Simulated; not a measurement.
The system is CuO.

```
CELL_PARAMETERS angstrom
2.83633 0.00000 0.00000
-1.41816 2.45633 0.00000
0.00000 0.00000 2.76811
ATOMIC_POSITIONS crystal
Cu 0.00000 0.00000 0.00000
O 0.66667 0.33333 0.50000
```

Measurements of this composition are mostly on another form, of space group No. 15.

Base run:

- Program: an electronic-structure code
- Functional: LDA
- Potentials or basis: built-in PAW
- Cutoff: 420 eV
- Density cutoff: 1680 eV
- k mesh: 11 × 11 × 10
- Occupations: fermi-dirac, width 0.05 eV
- Spin: no spin polarisation

Its results: band gap on the k mesh none (metal or under the smearing width); pressure -16.3 GPa.

**Question.** The run is repeated on the same cell with these changes: functional from LDA to PBEsol. What comes out?

**Answer.** Band gap on the k mesh none (metal or under the smearing width); pressure -9.4 GPa.

PBEsol binds less tightly than LDA, so the same cell stands under more pressure.

Caveats: an odd number of electrons without spin polarisation forces a metal; a magnetic or distorted state may lie lower; the run has no spin polarisation; semilocal functionals often make such compounds metallic where correlation or magnetic order opens a gap, which also shifts bond lengths; the PAW data sets come from PBE, with cores solved anew for the run's functional, which leaves a small shift of forces and pressure; so large a pressure means that the cell lies far from this level's equilibrium, or that cutoff or potentials fall short (some runs).

Not every run made on this cell is shown here.

Timing: of two timed runs behind this (inputs of 2 atoms), the shorter took 3.6 s of wall time and the longer 5.1 s, on 2 threads of Arm Neoverse V1 or Arm Neoverse V2. Of these: PBEsol band structure, 3.6 s. Launch command: `dft run input.yaml --threads 2 --pin off --max-ram 5632MiB --backend cpu --events-out ev --progress --plain --runs-dir out`. The hosts were shared, and the program was a development build.
